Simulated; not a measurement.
Suppose Cd3TePb4 takes space group P6/mmm (No. 191), with Cd on 3f; Te on 1b; Pb on 3g and 1a.

Computed with an electronic-structure code, DFT PBE, scalar-relativistic, plane waves, PAW. Cutoff 420 eV, Γ-centred mesh, Gaussian smearing, no spin polarisation.

Energies over the elements count from the elements' standard structures at the same level, with no fitted energy shifts.

Problem. Which cell and coordinates does it relax to?

Solution.

Space group P6/mmm (No. 191). a = 6.742 Å, b = 6.742 Å, c = 6.289 Å, α = 90.00°, β = 90.00°, γ = 120.00°
| atom | site | symmetry | x | y | z |
| --- | --- | --- | --- | --- | --- |
| Cd | 3f | mmm | 0.5000 | 0.0000 | 0.0000 |
| Te | 1b | 6/mmm | 0.0000 | 0.0000 | 0.5000 |
| Pb | 3g | mmm | 0.5000 | 0.0000 | 0.5000 |
| Pb | 1a | 6/mmm | 0.0000 | 0.0000 | 0.0000 |

Cd has 2 Pb at 3.14 Å, 4 Cd at 3.37 Å and 2 Pb at 3.37 Å; Te is surrounded by 2 Pb at 3.14 Å and 6 Pb at 3.37 Å; Pb on a site of symmetry mmm has 2 Cd at 3.14 Å, 4 Pb at 3.37 Å and 2 Te at 3.37 Å; Pb on a site of symmetry 6/mmm has 2 Te at 3.14 Å and 6 Cd at 3.37 Å. Another local minimum with the same sites may exist.

Problem. And its energy and gap?

Solution. The formation energy is +0.06 eV/atom and the gap on the 6×6×6 mesh of the 8-atom cell is 0 eV (a metal). The separate elements lie lower, so it is unstable against them.

The last run used Gaussian smearing of 0.10 eV. Spin–orbit coupling, which can matter for Pb and Te, is left out. The reference form of Te is held partly by dispersion forces, which this level lacks. Symmetry constrained the relaxation, so the result can be a saddle point. Another cell of the same search, in Fmm2, lies 55 meV/atom lower, so this cell isn't the stable form at this level.

Run times: 3 of the runs behind this (PBE cell relaxation; inputs of 8 atoms) needed 57 s to 11 min of wall time each, on 1 to 4 threads of Intel Xeon at 2.7 GHz. Launch command of the longest: `dft run input.yaml --threads 4 --pin off --max-ram 10240MiB --backend cpu --events-out ev --progress --plain --runs-dir out`. The hosts were shared, and the program was a development build.
